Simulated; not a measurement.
# Is this CrSi₆Mo₂ structure a true minimum?

It was reached by relaxing an invented guess, and it needn't be the stable form of this composition.

Theory: DFT PBE, scalar-relativistic, plane waves, PAW. Settings: cutoff 420 eV, Γ-centred mesh 10×10×10 on the computed 9-atom cell, Gaussian smearing of 0.10 eV; no spin polarisation.

The cell below (9 atoms, space group Fmmm (No. 69)) is relaxed within its symmetry.

```
CELL_PARAMETERS angstrom
0.00000 3.88824 6.73571
2.24964 0.00000 6.73571
2.24964 3.88824 0.00000
ATOMIC_POSITIONS crystal
Cr 0.50000 0.50000 0.50000
Si 0.17213 0.49990 0.50010
Si 0.50010 0.82787 0.17213
Si 0.83485 0.16515 0.83485
Si 0.49990 0.17213 0.82787
Si 0.82787 0.50010 0.49990
Si 0.16515 0.83485 0.16515
Mo 0.83399 0.83399 0.16601
Mo 0.16601 0.16601 0.83399
```

For the test it was strained at random (σ = 1.5 % a component), the atoms were moved at random (σ = 0.10 Å), and all was relaxed again on a coarse 6×6×6 mesh (in the run’s order of axes) with 0.20 eV smearing, with no symmetry imposed.

Trial moments died out on the coarse mesh, so the last step has no spin; another magnetic start might hold.

Question: What happens?

Answer: It returns, within 1 meV/atom of the unmoved cell on that mesh and with the same symmetry when read at 0.1 Å. So it is stable against the distortions that fit this cell and that this random move excites. Modes that don't fit the cell aren't tested.

Wall-clock times with 9 atoms in the input, where recorded: PBE single point (2 runs), 7 to 17 s each; PBE cell relaxation (2 runs), 1.7 to 2.2 min each. They ran on 4 threads of Intel Xeon at 2.7 GHz. Launch command: `dft run input.yaml --threads 4 --pin off --max-ram 8192MiB --backend cpu --events-out ev --progress --plain --runs-dir out`. Each time covers all that its run computed. The hosts were shared, so the times are rough. The program was a development build.
